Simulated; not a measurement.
The system is Te2Os.

```
Os Te
1.0
     0.00000    3.35547    3.35547
     3.35547    0.00000    3.35547
     3.35547    3.35547    0.00000
Os Te
1 2
Direct
  0.00000 0.00000 0.00000
  0.25000 0.25000 0.25000
  0.75000 0.75000 0.75000
```

The cell comes from a database or a generator and needn't be the stable form of this composition.

Base run:

| Property | Result |
| --- | --- |
| Program | unnamed code |
| Functional | revPBE |
| Potentials or basis | built-in PAW |
| Cutoff | 420 eV |
| Density cutoff | 1680 eV |
| k mesh | 7 × 7 × 7 |
| Occupations | fermi-dirac, width 0.05 eV |
| Spin | no spin polarisation |

Its results: band gap on the k mesh none (metal or under the smearing width); pressure -6.4 GPa.

Q: The run is repeated on the same cell with these changes: functional from revPBE to LDA. What comes out?

A: Band gap on the k mesh none (metal or under the smearing width); pressure -13.5 GPa.

LDA binds more tightly than revPBE, so the same cell stands under less pressure.

Caveats: the PAW data sets come from PBE, with cores solved anew for the run's functional, which leaves a small shift of forces and pressure; the potentials were made for another functional, which shifts forces and pressure (some runs).

Not every run made on this cell is shown here.

Wall-clock times with 3 atoms in the input: revPBE band structure, 5 s; LDA band structure, 5 s. They ran on 2 threads of Arm Neoverse V1. Launch command: `dft run input.yaml --threads 2 --pin off --max-ram 5632MiB --backend cpu --events-out ev --progress --plain --runs-dir out`. This isn't a like-for-like benchmark. The hosts were shared, and the program was a development build.
